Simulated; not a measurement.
**Which arrangement of a defect in rocksalt LiF is lowest?**

Calculated with an electronic-structure code (density functional theory, PAW, plane waves); no spin–orbit coupling unless a column names it. Supercell F32Li30Cu2, charge 0, a = 8.015 Å, b = 8.015 Å, c = 8.015 Å, α = 90.00°, β = 90.00°, γ = 90.00°, the single k point (¼, ¼, ¼) without its symmetry partners. All starts hold the same atoms, so total energies compare directly. Each was relaxed with PBEsol in a fixed cell; other functionals are single points on PBEsol atoms.

Starts (places in fractions of the cell):
- start 1: Cu started on a Li site and Cu started on a Li site, 4.01 Å apart on the ideal sites at (0.500, 0.500, 0.500; 0.000, 0.500, 0.500)
- start 2: Cu started on a Li site and Cu started on a Li site, 2.83 Å apart on the ideal sites at (0.500, 0.500, 0.500; 0.250, 0.250, 0.500)
- start 3: Cu started on a Li site and Cu started on a Li site, 6.94 Å apart on the ideal sites at (0.500, 0.500, 0.500; 0.000, 0.000, 0.000)
- start 4: Cu started on a Li site and Cu started on a Li site, 4.91 Å apart on the ideal sites at (0.500, 0.500, 0.500; 0.250, 0.250, 0.000)

**Question.** Which start is likely to end lowest, and by about how much?

**Answer.** PBEsol: start 2, by 0.15 eV over the next; HSE06: start 2, by 0.03 eV over the next.

```csv
start,PBEsol energy above the lowest (eV),HSE06 energy above the lowest (eV),"moment (μB; PBEsol, HSE06)",nearest atoms at the end (Å)
start 1,0.32,0.29,0 (no spin),"F 2.00, F 2.00, F 2.16, F 2.16"
start 2,0.00,0.00,0 (no spin),"F 2.11, F 2.11, F 2.14, F 2.14"
start 3,0.19,0.09,0 (no spin),"F 2.13, F 2.13, F 2.13, F 2.13"
start 4,0.15,0.03,0 (no spin),"F 2.13, F 2.13, F 2.13, F 2.13"
```

The functionals agree on the lowest. The two lowest structures lie within 0.03 eV by HSE06, inside the errors of such a cell. In start 1 the two lie half a cell apart, so each meets a partner on both sides. By HSE06, against the pair started farthest apart (start 3), the nearest (start 2) lies 0.09 eV lower; the far pair isn't yet free of its partner and images.

Nearest atoms count from the first placed atom, else from the first vacant site. Each end is a point of small forces, not tested as a minimum, and a lower structure may exist that no start reached.

Wall time of the runs with 64 atoms in the input: PBEsol relaxation (4 runs), 18 to 35 s each; HSE06 single point (4 runs), 93 s to 1.9 min each. They ran on 7 threads of Arm Neoverse V2. Launch command: `dft run in.yaml --threads 7 --pin off --max-ram 13300MiB --runs-dir r --events-out ev --progress --plain`. This isn't a like-for-like benchmark. The hosts were shared, so the times are rough. The program was a development build.
